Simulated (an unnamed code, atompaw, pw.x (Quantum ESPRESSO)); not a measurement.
# From atom to crystal: PAW (atompaw) potential for molybdenum

atompaw 4.2.0.5 input, output lines left out:

```
Mo 42
GGA-PBE scalarrelativistic loggrid 1500 logderivrange -5 5 251
5 5 4 0 0 0
5 0 1
5 1 0
4 2 5
0 0 0
c
c
c
c
v
c
c
v
v
c
v
2
3.00 1.68 2.25 2.55
y
0.5
n
n
y
2.3
n
custom polynom vanderbiltortho besselshape
bessel
3.00
3.00
2.20
3.00
3.00
3.00
```

Atomic tests: cutoffs needed: 21 Ry and 30 Ry (the cutoffs (Ry, on a coarse ladder) from which the occupation-weighted sum of valence levels, in a spherical-Bessel basis at the reference potential, stays within 10 and 1 mRy of its value at 400 Ry); ghost test: no extra level below or beside the all-electron valence levels (s, p, d, f tested) (spherical-Bessel basis up to 400 Ry, 20 bohr box); lowest eigenvalue of the overlap operator: 0.12 (s channel).

Crystal test: fcc Mo in pw.x 7.5, no spin, 14³ k-points, Fermi–Dirac smearing 0.01 Ry, cutoffs 40/400 Ry. The lattice is a test structure that the element need not adopt, and mesh and smearing are coarse.

pw.x input:

```
&control
  calculation='scf', prefix='x', pseudo_dir='./', outdir='./tmp', tstress=.true., disk_io='low'
/
&system
  ibrav=0, nat=1, ntyp=1, ecutwfc=40, ecutrho=400, nbnd=14,
  occupations='smearing', smearing='fd', degauss=0.01
/
&electrons
  conv_thr=1e-09, mixing_beta=0.4, electron_maxstep=70
/
ATOMIC_SPECIES
Mo 1.0 Mo.UPF
CELL_PARAMETERS angstrom
  0.00000000 2.00112437 2.00112437
  2.00112437 0.00000000 2.00112437
  2.00112437 2.00112437 0.00000000
ATOMIC_POSITIONS crystal
Mo 0.0000 0.0000 0.0000
K_POINTS automatic
14 14 14 0 0 0
```

```bash
pw.x < Mo.scf.in > Mo.scf.out
```

Task: How does the run end?

Result: Failed: no self-consistency to 1e-9 Ry within 70 iterations. The largest radius (3.00 bohr) exceeds half the bond length (2.67 bohr), so the spheres overlap, which is one possible source of error among others. The log shows:

```
Message from routine setup:
     using ibrav=0 with symmetry is DISCOURAGED, use correct ibrav instead
     lattice parameter (alat)  =       5.3480  a.u.
     unit-cell volume          =     108.1556 (a.u.)^3
     number of electrons       =        12.00
     number of Kohn-Sham states=           14
     kinetic-energy cutoff     =      40.0000  Ry
     charge density cutoff     =     400.0000  Ry
     scf convergence threshold =      1.0E-09
     Exchange-correlation= SLA PW PBX PBC
     number of k points=   104  Fermi-Dirac smearing, width (Ry)=  0.0100
     iteration #  1     ecut=    40.00 Ry     beta= 0.40
     total energy              =    -324.66610739 Ry
     estimated scf accuracy    <       0.34656410 Ry
     iteration #  2     ecut=    40.00 Ry     beta= 0.40
     total energy              =    -324.69151752 Ry
     estimated scf accuracy    <       0.93285801 Ry
     iteration #  3     ecut=    40.00 Ry     beta= 0.40
     total energy              =    -324.87027142 Ry
     estimated scf accuracy    <       0.29969195 Ry
     iteration #  4     ecut=    40.00 Ry     beta= 0.40
     total energy              =    -323.92730346 Ry
     estimated scf accuracy    <       2.10493106 Ry
     [... 62 iterations left out ...]
     iteration # 67     ecut=    40.00 Ry     beta= 0.40
     total energy              =    -324.58866909 Ry
     estimated scf accuracy    <       0.00557737 Ry
     iteration # 68     ecut=    40.00 Ry     beta= 0.40
     total energy              =    -324.57424262 Ry
     estimated scf accuracy    <       0.00727628 Ry
     iteration # 69     ecut=    40.00 Ry     beta= 0.40
     total energy              =    -324.58371479 Ry
     estimated scf accuracy    <       0.00849834 Ry
     iteration # 70     ecut=    40.00 Ry     beta= 0.40
     total energy              =    -324.56160823 Ry
     estimated scf accuracy    <       0.00738924 Ry
     convergence NOT achieved after  70 iterations: stopping
```
